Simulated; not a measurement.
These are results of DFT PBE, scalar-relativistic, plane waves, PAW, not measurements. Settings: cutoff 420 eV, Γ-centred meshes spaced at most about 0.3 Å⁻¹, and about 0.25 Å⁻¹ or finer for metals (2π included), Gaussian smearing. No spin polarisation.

All energies are static (0 K, no zero-point motion).

Compare these two cells of ZrAl2N3, each relaxed at this level.

A.

```yaml
crystal:
  lattice:
    - [2.99339, 0.00000, 0.00000]
    - [-1.49670, 2.59235, 0.00000]
    - [0.00000, 0.00000, 7.54298]
  atoms:
    - { symbol: Zr, position: [0.00000, 0.00000, 0.50000] }
    - { symbol: Al, position: [0.66667, 0.33333, 0.84422] }
    - { symbol: Al, position: [0.33333, 0.66667, 0.15578] }
    - { symbol: N, position: [0.00000, 0.00000, 0.00000] }
    - { symbol: N, position: [0.66667, 0.33333, 0.30397] }
    - { symbol: N, position: [0.33333, 0.66667, 0.69603] }
```

B.

```yaml
crystal:
  lattice:
    - [-1.53585, 1.53585, 6.42275]
    - [1.53585, -1.53585, 6.42275]
    - [1.53585, 1.53585, -6.42275]
  atoms:
    - { symbol: Zr, position: [0.00000, 0.00000, 0.00000] }
    - { symbol: Al, position: [0.67200, 0.67200, 0.00000] }
    - { symbol: Al, position: [0.32800, 0.32800, 0.00000] }
    - { symbol: N, position: [0.82387, 0.82387, 0.00000] }
    - { symbol: N, position: [0.50000, 0.50000, 0.00000] }
    - { symbol: N, position: [0.17613, 0.17613, 0.00000] }
```

Question: Which is lower in energy, and by how much?

Answer: A is lower, by 120 meV/atom. A has Zr and Al ordered on rock salt sites, space group P-3m1 (No. 164), 9.8 Å³/atom and no gap on its mesh; B has Zr and Al ordered on rock salt sites, space group I4/mmm (No. 139), 10.1 Å³/atom and no gap. Counting N atoms around Al and Zr (those within 1.25 times the shortest such distance or 1.15 times the sum of covalent radii; a plus sign parts nearer from farther groups), A has Zr 6, Al 6 and B has Zr 6, Al 1+5. The denser one is the lower, and pressure would at first widen the difference. In A, around Zr lie 6 N at 2.27 Å, 6 Zr at 2.99 Å and 6 Al at 3.12 Å; Al is surrounded by 6 N at 2.06–2.09 Å, 9 Al at 2.92–2.99 Å and 3 Zr at 3.12 Å; N on a site of symmetry -3m has 6 Al at 2.09 Å; 1 more site not described. In B, Zr has 6 N at 2.17–2.26 Å, 4 Zr at 3.07 Å and 8 Al at 3.10 Å; Al has 1 N at 1.95 Å, 5 N at 2.17–2.21 Å, 8 Al at 2.96–3.07 Å and 4 Zr at 3.10 Å; N on a site of symmetry 4mm is surrounded by 1 Al at 1.95 Å, 4 Al at 2.17 Å and 1 Zr at 2.26 Å; 1 more site not described. Both come from invented guesses.

A magnetic state wasn't ruled out in cells without spin, among them P-3m1, I4/mmm. Cells relaxed within their symmetry can be saddle points.
